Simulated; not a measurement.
## Calculated electrostatic potentials at the N nuclei for Ti4AlN3 under strain

Cell: a structure deposited in the COD, relaxed with PBE at fixed cell and then changed (z stretched by 1 %, ions relaxed).

```xyz
16
Lattice="2.9910 0.0000 0.0000 -1.4955 2.5903 0.0000 0.0000 0.0000 23.6300" Properties=species:S:1:pos:R:3 pbc="T T T"
Ti    0.0000    0.0000    3.6357
Ti    0.0000    0.0000   15.4507
Ti    0.0000    0.0000    8.1793
Ti    0.0000    0.0000   19.9942
Ti    0.0000    1.7269    1.2690
Ti    1.4955    0.8634   13.0839
Ti    0.0000    1.7269   10.5460
Ti    1.4955    0.8634   22.3610
Al    0.0000    1.7269    5.9075
Al    1.4955    0.8634   17.7225
N     0.0000    0.0000    0.0000
N     0.0000    0.0000   11.8150
N     1.4955    0.8634    2.4884
N     0.0000    1.7269   14.3034
N     1.4955    0.8634    9.3266
N     0.0000    1.7269   21.1415
```

Sites (sets of like atoms) are named by element and the number of their first atom in this list.

Computed with an electronic-structure code: DFT, PBE, plane waves and PAW, scalar-relativistic, 420 eV cutoff, Γ-centred 14×14×2 k-points, Fermi–Dirac smearing 0.05 eV.

The potential at a nucleus is that of all electrons and the other nuclei. A higher potential binds the core electrons more strongly, so differences between sites of one element are the initial-state part of core-level shifts.

Question: Rank the N sites by the potential at the nucleus, lowest first, and give each against the lowest.
A. atom 11: 6 Ti at 2.14 Å
B. atom 13: 6 Ti at 2.07–2.11 Å

Answer: A (0.00 V), B (0.20 V).

The run behind this (16 atoms in its input) took 33 s (wall time) on 4 threads of Intel Xeon Platinum 8259CL (Skylake/Cascade Lake), with a peak memory of 1.1 GiB. Command: `dft run input.yaml --threads 4 --pin off --max-ram 8192MiB --backend cpu --events-out ev --progress --plain --runs-dir out`. The host was shared with other jobs. The program was a development build.
